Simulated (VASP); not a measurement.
# Ti2Se3 (R-3m) in VASP: further runs

One crystal, Ti2Se3, is run at these levels: PBE; tasks: relaxation of cell and atoms.

Program: VASP 6.6.1. These are calculated values, not measurements. Logs are shortened: lines on timing, memory, paths and dates and some standing lists are left out, and cuts for length are marked.

**1. Starting point**

It takes space group R-3m (No. 166, trigonal). Conventional cell: a = 6.399 Å, b = 6.399 Å, c = 11.484 Å, α = 90.00°, β = 90.00°, γ = 120.00°. Ti (site symmetry 3m) has 3 Se at 2.88 Å and 1 Ti at 3.25 Å as nearest neighbours. Se (site symmetry 2/m) has 2 Ti at 2.88 Å and 4 Se at 3.20 Å as nearest neighbours.

The cell was built by a generator and needn't be a form met in nature.

**2. Relaxation of cell and atoms, PBE**

The input, INCAR:

```
ALGO = Fast ; EDIFF = 1E-4
EDIFFG = -0.08 ; ENCUT = 520
GGA = PE ; IBRION = 2
ISIF = 3 ; ISMEAR = 0
LASPH = True ; LCHARG = False
LREAL = False ; LWAVE = False
NELM = 60 ; NSW = 24
PREC = Normal ; SIGMA = 0.15
```

The input, KPOINTS:

```
k-points
0
Gamma
  3 3 3
```

The input, POSCAR:

```
Ti2Se3
1.0
    3.1994170400      1.8471842900      3.8280766800
   -3.1994170400      1.8471842900      3.8280766800
    0.0000000000     -3.6943685800      3.8280766800
Ti Se
2 3
Direct
    0.8586673400      0.8586673400      0.8586673400
    0.1413326600      0.1413326600      0.1413326600
    0.0000000000      0.5000000000      0.5000000000
    0.5000000000      0.0000000000      0.5000000000
    0.5000000000      0.5000000000      0.0000000000
```

Potentials or basis: VASP PAW PBE potentials, release 64 (Ti_sv, Se).

Launch:

```sh
> cat potpaw_PBE.64/Ti_sv/POTCAR potpaw_PBE.64/Se/POTCAR > POTCAR
> mpirun -np 1 vasp_std > vasp.out
```

OUTCAR:

```text
EDIFF = 1E-4
   EDIFFG = -0.08
   ENCUT = 520
   GGA = PE
   IBRION = 2
   ISIF = 3
   ISMEAR = 0
   LASPH = True
   LREAL = False
   NELM = 60
   NSW = 24
   PREC = Normal

 ion  position               nearest neighbor table
   1  0.859  0.859  0.859-
   2  0.141  0.141  0.141-
   3  0.000  0.500  0.500-
   4  0.500  0.000  0.500-
   5  0.500  0.500  0.000-

  LATTYP: Found a trigonal (rhomboedric) cell.
 ALAT       =     5.3200122429
 COS(alpha) =     0.2766534087

  Lattice vectors:

 A1 = (   3.1994170400,   1.8471842900,   3.8280766800)
 A2 = (  -3.1994170400,   1.8471842900,   3.8280766800)
 A3 = (   0.0000000000,  -3.6943685800,   3.8280766800)

Analysis of symmetry for initial positions (statically):
=====================================================================
 Subroutine PRICEL returns:
 Original cell was already a primitive cell.

 Routine SETGRP: Setting up the symmetry group for a
 trigonal (rhombohedral) supercell.

 Subroutine GETGRP returns: Found 12 space group operations
 (whereof 12 operations were pure point group operations)
 out of a pool of 12 trial point group operations.

The static configuration has the point symmetry D_3d.

Analysis of symmetry for dynamics (positions and initial velocities):
=====================================================================
 Subroutine PRICEL returns:
 Original cell was already a primitive cell.

 Routine SETGRP: Setting up the symmetry group for a
 trigonal (rhombohedral) supercell.

 Subroutine GETGRP returns: Found 12 space group operations
 (whereof 12 operations were pure point group operations)
 out of a pool of 12 trial point group operations.

The dynamic configuration has the point symmetry D_3d.

 Subroutine INISYM returns: Found 12 space group operations
 (whereof 12 operations are pure point group operations),
 and found     1 'primitive' translations

----------------------------------------------------------------------------------------

                                     Primitive cell

  volume of cell :     135.7416

  direct lattice vectors                    reciprocal lattice vectors
     3.199417040  1.847184290  3.828076680     0.156278470  0.090227417  0.087075929
    -3.199417040  1.847184290  3.828076680    -0.156278470  0.090227417  0.087075929
     0.000000000 -3.694368580  3.828076680     0.000000000 -0.180454833  0.087075929

  length of vectors
     5.320012243  5.320012243  5.320012244     0.200365078  0.200365078  0.200365078

  position of ions in fractional coordinates (direct lattice)
     0.858667340  0.858667340  0.858667340
     0.141332660  0.141332660  0.141332660
     0.000000000  0.500000000  0.500000000
     0.500000000  0.000000000  0.500000000
     0.500000000  0.500000000  0.000000000

  ion indices of the primitive-cell ions
   primitive index   ion index
                 1           1
                 2           2
                 3           3
                 4           4
                 5           5

----------------------------------------------------------------------------------------

 KPOINTS: k-points

Automatic generation of k-mesh.
 Grid dimensions read from file:
 generate k-points for:    3    3    3

 Generating k-lattice:

  Cartesian coordinates                     Fractional coordinates (reciprocal lattice)
     0.052092823  0.030075806  0.029025310     0.333333333  0.000000000  0.000000000
    -0.052092823  0.030075806  0.029025310     0.000000000  0.333333333  0.000000000
     0.000000000 -0.060151611  0.029025310     0.000000000  0.000000000  0.333333333

  Length of vectors
     0.066788359  0.066788359  0.066788359

  Shift w.r.t. Gamma in fractional coordinates (k-lattice)
     0.000000000  0.000000000  0.000000000

 Subroutine IBZKPT returns following result:
 ===========================================

 Found      6 irreducible k-points:

 Following reciprocal coordinates:
            Coordinates               Weight
  0.000000  0.000000  0.000000      1.000000
  0.333333  0.000000 -0.000000      6.000000
  0.333333  0.333333 -0.000000      6.000000
 -0.333333  0.333333  0.000000      6.000000
  0.333333  0.333333  0.333333      2.000000
 -0.333333  0.333333  0.333333      6.000000
   k-points           NKPTS =      6   k-points in BZ     NKDIM =      6   number of bands    NBANDS=     25
   number of dos      NEDOS =    301   number of ions     NIONS =      5
   total plane-waves  NPLWV =  27000
   dimension x,y,z NGX =    30 NGY =   30 NGZ =   30
   dimension x,y,z NGXF=    60 NGYF=   60 NGZF=   60
   ions per type =               2   3
   NGX,Y,Z   is equivalent  to a cutoff of   9.37,  9.37,  9.37 a.u.
   NGXF,Y,Z  is equivalent  to a cutoff of  18.75, 18.75, 18.75 a.u.
 SYSTEM =  unknown system
   PREC   = normal    normal or accurate (medium, high low for compatibility)
   ISTART =      0    job   : 0-new  1-cont  2-samecut
   ICHARG =      2    charge: 1-file 2-atom 10-const
[... 14 lines left out ...]
   POTIM  = 0.5000    time-step for ionic-motion
   TEBEG  =    0.0;   TEEND  =   0.0 temperature during run
   PSTRESS=    0.0 pullay stress
   NELECT =      42.0000    total number of electrons
   NUPDOWN=      -1.0000    fix difference up-down
   EMIN   =  10.00;   EMAX   =-10.00  energy-range for DOS
   EFERMI =   0.00;   METHOD = LEGACY
   ISMEAR =     0;   SIGMA  =   0.15  broadening in eV -4-tet -1-fermi 0-gaus
   EFERMI_NEDOS =   21; number of points for ismear=-14 and -15
   IALGO  =     68    algorithm
   IMIX   =      4    mixing-type and parameters
     AMIX     =   0.40;   BMIX     =  1.00
     AMIX_MAG =   1.60;   BMIX_MAG =  1.00
  volume/ion in A,a.u.               =      27.15       183.21
  Fermi-wavevector in a.u.,A,eV,Ry     =   1.107270  2.092437 16.681386  1.226047
  Thomas-Fermi vector in A             =   2.243782
   LORBIT       =      0    0 simple, 1 ext, 2 COOP (PROOUT), +10 PAW based schemes
   GGA     = PE    functional components
   LHFCALC =     F    Hartree Fock is set to
   AEXX    =    0.0000 exact exchange contribution
   IVDW    =     0    specifies the selected vdW correction
   LEPSILON=     F    determine dielectric tensor
   LRPA    =     F    only Hartree local field effects (RPA)
 conjugate gradient relaxation of ions
 non-spin polarized calculation
 RMM-DIIS sequential band-by-band and
 Gauss-broadening in eV      SIGMA  =   0.15
  energy-cutoff  :      520.00
  volume of cell :      135.74
 maximum number of plane-waves:      3688
   NGX = 19   NGY = 19   NGZ = 19

--------------------------------------- Ionic step        1  -------------------------------------------

 number of electron      41.9999964 magnetization

 Free energy of the ion-electron system (eV)
  ---------------------------------------------------
  ext. energy  EPLUGINS =         0.00000000
  ---------------------------------------------------
  free energy    TOTEN  =       -24.70628648 eV

  energy without entropy =      -24.57252790  energy(sigma->0) =      -24.63940719

 E-fermi :   3.7391     XC(G=0):  -9.2154

 val. band max:        3.7326774880   @ k =   0.3333   0.3333   0.3333
 cond. band min:       3.7488892805   @ k =  -0.3333   0.3333   0.0000
 fundamental gap:      0.0162117925
 Fermi energy:         3.7391184465

 k-point     1 :       0.0000    0.0000    0.0000
  band No.  band energies     occupation
      1     -54.1859      2.00000
      2     -54.1792      2.00000
      3     -30.4966      2.00000
      4     -30.4966      2.00000
      5     -30.4865      2.00000
      6     -30.4865      2.00000
[... 17 lines left out ...]
     24       4.6195      0.00000
     25       4.8979      0.00000
[... 199 lines left out ...]
 POSITION                                       TOTAL-FORCE (eV/Angst)
 -----------------------------------------------------------------------------------
      0.00000      0.00000      8.60404         0.000000      0.000000      0.028752
      0.00000      0.00000      1.45427         0.000000     -0.000000     -0.028752
     -1.45483     -0.83994      3.35277         0.000000      0.000000     -0.000000
      1.45483     -0.83994      3.35277         0.000000      0.000000     -0.000000
      0.00000     -1.67989      6.70554         0.000000     -0.000000     -0.000000
 -----------------------------------------------------------------------------------
    total drift:                                0.000000      0.000000     -0.000000

  FREE ENERGIE OF THE ION-ELECTRON SYSTEM (eV)
  ---------------------------------------------------
  free  energy   TOTEN  =       -26.7494738023 eV

  energy  without entropy=      -26.6546602004  energy(sigma->0) =      -26.70206700

--------------------------------------- Ionic step        3  -------------------------------------------

 number of electron      42.0000003 magnetization

 Free energy of the ion-electron system (eV)
  ---------------------------------------------------
  ext. energy  EPLUGINS =         0.00000000
  ---------------------------------------------------
  free energy    TOTEN  =       -26.75242363 eV

  energy without entropy =      -26.65605326  energy(sigma->0) =      -26.70423845

 E-fermi :   6.8259     XC(G=0): -10.6075

 val. band max:        6.7951172930   @ k =  -0.3333   0.3333   0.0000
 cond. band min:       6.8395538221   @ k =   0.3333   0.3333  -0.0000
 fundamental gap:      0.0444365292
 Fermi energy:         6.8258967823

 k-point     1 :       0.0000    0.0000    0.0000
  band No.  band energies     occupation
      1     -50.6479      2.00000
      2     -50.6205      2.00000
      3     -26.9898      2.00000
      4     -26.9898      2.00000
      5     -26.9566      2.00000
      6     -26.9566      2.00000
[... 17 lines left out ...]
     24       8.1580      0.00000
     25       8.4611      0.00000
[... 160 lines left out ...]
 POSITION                                       TOTAL-FORCE (eV/Angst)
 -----------------------------------------------------------------------------------
      0.00000      0.00000      8.63493         0.000000     -0.000000     -0.011657
      0.00000      0.00000      1.45842         0.000000      0.000000      0.011657
     -1.45839     -0.84200      3.36445         0.000000      0.000000      0.000000
      1.45839     -0.84200      3.36445         0.000000      0.000000     -0.000000
      0.00000      1.68400      3.36445        -0.000000      0.000000      0.000000
 -----------------------------------------------------------------------------------
    total drift:                                0.000000     -0.000000      0.000000

  FREE ENERGIE OF THE ION-ELECTRON SYSTEM (eV)
  ---------------------------------------------------
  free  energy   TOTEN  =       -26.7524236307 eV

  energy  without entropy=      -26.6560532601  energy(sigma->0) =      -26.70423845

 reached required accuracy - stopping structural energy minimisation
```

Wall time 66 s (1 thread of Intel Xeon Platinum 8488C (Sapphire Rapids), shared host); peak memory 0.18 GiB.

What came out:

* Free energy: -26.7524 eV
* Relaxed volume: 19.83 Å³/atom
* Relaxed cell: a = 4.761 Å, b = 4.761 Å, c = 4.761 Å, α = 75.57°, β = 75.57°, γ = 75.57°
* Space group after relaxing (to 0.05 Å): R-3m (No. 166)
* Energy gained by relaxing: 409.2 meV/atom
* Ionic steps: 3
* Pressure after relaxing: 0.5 GPa
* Largest force after relaxing: 0.012 eV/Å
* Band gap on the k mesh: none (metal or under the smearing width)

Forces on the atoms (eV/Å):
```
Ti   0.000  0.000 -0.012
Ti   0.000  0.000  0.012
Se   0.000  0.000  0.000
Se   0.000  0.000  0.000
Se   0.000  0.000  0.000
```

Stress tensor (GPa, compression positive):
```
0.63 0.00 0.00
0.00 0.63 0.00
0.00 0.00 0.12
```

Step by step:
| step | energy change (eV) | largest force (eV/Å) | pressure (GPa) | volume (Å³) |
| --- | --- | --- | --- | --- |
| 1 | 0.0000 | 0.7740 | -12.45 | 135.74 |
| 2 | -2.0432 | 0.0288 | 0.81 | 98.33 |
| 3 | -2.0461 | 0.0117 | 0.46 | 99.15 |

Final structure:
```cif
data_structure
_symmetry_space_group_name_H-M 'P 1'
_symmetry_Int_Tables_number 1
_cell_length_a 4.7606
_cell_length_b 4.7606
_cell_length_c 4.7606
_cell_angle_alpha 75.569
_cell_angle_beta 75.569
_cell_angle_gamma 75.569
_cell_volume 99.15
loop_
_atom_site_label
_atom_site_type_symbol
_atom_site_fract_x
_atom_site_fract_y
_atom_site_fract_z
_atom_site_occupancy
Ti1 Ti 0.85551 0.85551 0.85551 1
Ti2 Ti 0.14449 0.14449 0.14449 1
Se1 Se 0.00000 0.50000 0.50000 1
Se2 Se 0.50000 0.00000 0.50000 1
Se3 Se 0.50000 0.50000 0.00000 1
```

Caveat: the k mesh is coarse (spacing up to 0.42 Å⁻¹), so the values aren't converged; the volume moved by over 15 % at a fixed basis, so the end points are rough; the relaxation stopped at a loose force limit of 0.08 eV/Å, so its end isn't a converged minimum.

**3. Relaxation of cell and atoms, PBE**

This run uses another cell than the first one, of 20.68 Å³/atom, 0.762 times its volume.

INCAR is that of step 2.

The input, KPOINTS:

```
k-points
0
Gamma
  4 4 3
```

The input, POSCAR:

```
Ti2Se3
1.0
    4.5828145300      0.0000000000      0.0000000000
   -2.2914072600      3.9688338000      0.0000000000
    0.0000000000      0.0000000000      5.6842673000
Ti Se
2 3
Direct
    0.0000000000      0.0000000000      0.0000000000
    0.3333333300      0.6666666700      0.5000000000
    0.6666666700      0.3333333300      0.2422697800
    0.6666666700      0.3333333300      0.7577302200
    0.0000000000      0.0000000000      0.5000000000
```

Potentials or basis: VASP PAW PBE potentials, release 64 (Ti_sv, Se).

Launch:

```sh
> cat potpaw_PBE.64/Ti_sv/POTCAR potpaw_PBE.64/Se/POTCAR > POTCAR
> mpirun -np 1 vasp_std > vasp.out
```

It took 6 min on 1 thread of Intel Xeon Platinum 8488C (Sapphire Rapids), shared host; peak memory 0.17 GiB.

It converged, with:

```yaml
Free_energy: -28.5301 eV
Relaxed_volume: 23.51 Å³/atom
Relaxed_cell: a = 3.985 Å, b = 3.985 Å, c = 8.546 Å, α = 90.00°, β = 90.00°, γ = 120.00°
Space_group_after_relaxing_to_0.05_Å: P-6m2 (No. 187)
Energy_gained_by_relaxing: 273.2 meV/atom
Ionic_steps: 15
Pressure_after_relaxing: 0.2 GPa
Largest_force_after_relaxing: 0.030 eV/Å
Band_gap_on_the_k_mesh: none (metal or under the smearing width)
```

Forces in eV/Å, atoms in the order of the input:
```
Ti   0.000  0.000  0.000
Ti   0.000  0.000  0.000
Se   0.000  0.000 -0.030
Se   0.000  0.000  0.030
Se   0.000  0.000  0.000
```

Stress tensor (GPa, compression positive):
```
 0.53  0.00  0.00
 0.00  0.53  0.00
 0.00  0.00 -0.51
```

The path:
| step | energy change (eV) | largest force (eV/Å) | pressure (GPa) | volume (Å³) |
| --- | --- | --- | --- | --- |
| 1 | 0.0000 | 0.9556 | -2.94 | 103.39 |
| 2 | -0.1771 | 0.6552 | 0.99 | 97.78 |
| 3 | -0.1860 | 0.5848 | 2.03 | 96.54 |
| 4 | -0.1858 | 0.5498 | 2.63 | 95.96 |
| 5 | -0.2806 | 0.0588 | 1.49 | 98.10 |
| 6 | -0.3551 | 0.7234 | 0.08 | 101.63 |
| 7 | -0.4339 | 0.7334 | -0.38 | 102.83 |
| 8 | -0.6692 | 0.6683 | -0.11 | 106.07 |
| 9 | -1.1523 | 0.2234 | 0.06 | 111.20 |
| 10 | -0.6549 | 0.1385 | 6.96 | 116.41 |
| 11 | -1.3285 | 0.2313 | 1.21 | 113.33 |
| 12 | -1.3025 | 0.1270 | 3.15 | 114.91 |
| 13 | -1.3475 | 0.1783 | 2.07 | 114.19 |
| 14 | -1.3303 | 0.3042 | -1.69 | 122.48 |
| 15 | -1.3661 | 0.0303 | 0.19 | 117.53 |

Final structure:
```yaml
crystal:
  lattice:
    - [3.98494, 0.00000, 0.00000]
    - [-1.99247, 3.45106, 0.00000]
    - [0.00000, 0.00000, 8.54596]
  atoms:
    - { symbol: Ti, position: [0.00000, 0.00000, 0.00000] }
    - { symbol: Ti, position: [0.33333, 0.66667, 0.50000] }
    - { symbol: Se, position: [0.66667, 0.33333, 0.17435] }
    - { symbol: Se, position: [0.66667, 0.33333, 0.82565] }
    - { symbol: Se, position: [0.00000, 0.00000, 0.50000] }
```

Levels at points of the mesh, in eV from the Fermi level:
| k point | band 17 | band 18 | band 19 | band 20 | band 21 | band 22 | band 23 | band 24 |
| --- | --- | --- | --- | --- | --- | --- | --- | --- |
| (0.00, 0.00, 0.00) | -2.64 | -1.67 | -1.67 | 0.18 | 0.18 | 0.25 | 0.33 | 0.57 |
| (0.50, 0.00, 0.00) | -2.73 | -2.58 | -2.37 | -1.26 | -0.21 | 0.03 | 0.05 | 0.54 |

Caveat: the k mesh is coarse (spacing up to 0.40 Å⁻¹), so the values aren't converged; the relaxation stopped at a loose force limit of 0.08 eV/Å, so its end isn't a converged minimum.

**4. Relaxation of cell and atoms, PBE**

This run uses another cell than the first one, of 21.34 Å³/atom, 0.786 times its volume.

INCAR is that of step 3.

KPOINTS is that of step 3.

The input, POSCAR:

```
Ti2Se3
1.0
    4.6466990700      0.0000000000      0.0000000000
   -2.3233495300      4.0241594300      0.0000000000
    0.0000000000      0.0000000000      5.7059780700
Ti Se
2 3
Direct
    0.6666666700      0.3333333300      0.5000000000
    0.3333333300      0.6666666700      0.0000000000
    0.0000000000      0.0000000000      0.7454000100
    0.0000000000      0.0000000000      0.2545999900
    0.6666666700      0.3333333300      0.0000000000
```

Launch:

```sh
> cat potpaw_PBE.64/Ti_sv/POTCAR potpaw_PBE.64/Se/POTCAR > POTCAR
> mpirun -np 1 vasp_std > vasp.out
```

Wall time 6.2 min (1 thread of Intel Xeon Platinum 8488C (Sapphire Rapids), shared host); peak memory 0.18 GiB.

It converged, with:

* Free energy: -28.5349 eV
* Relaxed volume: 23.43 Å³/atom
* Relaxed cell: a = 3.996 Å, b = 3.996 Å, c = 8.472 Å, α = 90.00°, β = 90.00°, γ = 120.00°
* Space group after relaxing (to 0.05 Å): P-6m2 (No. 187)
* Energy gained by relaxing: 303.7 meV/atom
* Ionic steps: 17
* Pressure after relaxing: 0.3 GPa
* Largest force after relaxing: 0.049 eV/Å
* Band gap on the k mesh: none (metal or under the smearing width)

Forces on the atoms (eV/Å):
```
Ti   0.000  0.000  0.000
Ti   0.000  0.000  0.000
Se   0.000  0.000  0.049
Se   0.000  0.000 -0.049
Se   0.000  0.000  0.000
```

Step by step:
```
step  energy change (eV)  largest force (eV/Å)  pressure (GPa)  volume (Å³)
   1              0.0000                1.0270           -4.95       106.70
   2             -0.2895                0.8246            1.94        96.79
   3             -0.2909                0.8272            2.01        96.64
   4             -0.3899                0.3134            1.35        97.95
   5             -0.4517                0.3417            0.60        99.67
   6             -0.4583                0.6318            0.47       100.43
   7             -0.5634                0.6923            0.17       101.91
   8             -0.8912                0.5432            0.03       105.76
   9             -1.4425                0.1182            1.95       110.92
  10              2.2580                0.6132           18.19       112.29
  11             -1.4584                0.2569            2.83       111.26
  12             -0.7410                0.0343            9.74       113.01
  13             -1.4548                0.3018            3.75       111.68
  14             -1.4650                0.3334           -0.55       121.23
  15             -1.5003                0.0510            0.89       116.67
  16             -1.5001                0.0044            1.37       116.16
  17             -1.5184                0.0493            0.35       117.15
```

Final structure:
```
Ti Se
1.0
     3.99589    0.00000    0.00000
    -1.99794    3.46054    0.00000
     0.00000    0.00000    8.47188
Ti Se
2 3
Direct
  0.66667 0.33333 0.50000
  0.33333 0.66667 0.00000
  0.00000 0.00000 0.67442
  0.00000 0.00000 0.32558
  0.66667 0.33333 0.00000
```

Levels at points of the mesh, in eV from the Fermi level:
```csv
k point,band 17,band 18,band 19,band 20,band 21,band 22,band 23,band 24
"(0.00, 0.00, 0.00)",-2.71,-1.71,-1.71,0.17,0.17,0.25,0.37,0.56
"(0.50, 0.00, 0.00)",-2.70,-2.62,-2.42,-1.23,-0.21,0.03,0.06,0.48
```

Caveat: the k mesh is coarse (spacing up to 0.39 Å⁻¹), so the values aren't converged; the relaxation stopped at a loose force limit of 0.08 eV/Å, so its end isn't a converged minimum.
